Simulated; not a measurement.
# Si4Ru: from a guess to a relaxed structure

These are results of an electronic-structure code, DFT PBE, scalar-relativistic, plane waves, PAW, not measurements. Cutoff 420 eV, Gaussian smearing, Γ-centred meshes. Cell and atoms relax first on a coarse mesh, the cell is then made exact in the group found at 0.06 to 0.08 Å, and last on a converged mesh; the steps can't lower the symmetry of their start. No spin polarisation.

Recipe of this trial structure of Si4Ru: random cell by space group and Wyckoff sites (I4/mmm, No. 139). Its size is a rough estimate.

```
Si Ru
1.0
    -3.23696    3.23696    3.59903
     3.23696   -3.23696    3.59903
     3.23696    3.23696   -3.59903
Si Ru
8 2
Direct
  0.62506 0.86290 0.76216
  0.10073 0.86290 0.23783
  0.86290 0.10073 0.23783
  0.86290 0.62506 0.76216
  0.89927 0.13710 0.76216
  0.37494 0.13710 0.23783
  0.13710 0.89927 0.76216
  0.13710 0.37494 0.23783
  0.50000 0.50000 0.00000
  0.00000 0.00000 0.00000
```

Energies over the elements count from the elements' standard structures at the same level, with no fitted energy shifts.

Question: Where does the relaxation end?

Answer: The symmetry goes from I4/mmm (No. 139) to P4/mmm (No. 123), and the primitive cell from 10 to 5 atoms. The volume per atom grows by 3.6 %, from 15.1 to 15.6 Å³. The shortest distance goes from 1.83 Å (Si–Ru) to 2.40 Å (Si–Si). The end is written in a standard setting, so origin, axes and order of atoms can differ from the start's. Conventional cell: a = 5.291 Å, c = 2.791 Å. Around Si lie 2 Si at 2.40 Å, 2 Ru at 2.48 Å and 4 Si at 2.79–2.90 Å; Ru is surrounded by 8 Si at 2.48 Å and 2 Ru at 2.79 Å.

```xyz
5
Lattice="5.2912 0.0000 0.0000 0.0000 5.2912 0.0000 0.0000 0.0000 2.7907" Properties=species:S:1:pos:R:3 pbc="T T T"
Si    1.4479    3.8434    1.3953
Si    3.8434    1.4479    1.3953
Si    1.4479    1.4479    1.3953
Si    3.8434    3.8434    1.3953
Ru    0.0000    0.0000    0.0000
```

Question: Give its energy and gap.

Answer: The formation energy is −0.20 eV/atom. The gap on the 6×6×12 mesh of the 5-atom cell is 0 eV (a metal).

It lies below the elements, which doesn't yet make it stable against other compounds or structures.

The last run used Gaussian smearing of 0.10 eV. A later test with randomly moved atoms came back to the same energy, though modes that don't fit the test's cell weren't probed.

Wall-clock times, where recorded: PBE single point (5 atoms), 15 s; PBE cell relaxation (2 runs, 5 to 10 atoms), 51 s to 2.3 min each. They ran on one thread of Intel Xeon at 2.5 GHz (Skylake/Cascade Lake). Launch command: `dft run input.yaml --threads 1 --pin off --max-ram 2560MiB --backend cpu --events-out ev --progress --plain --runs-dir out`. This isn't a like-for-like benchmark. The hosts were shared, and the program was a development build.
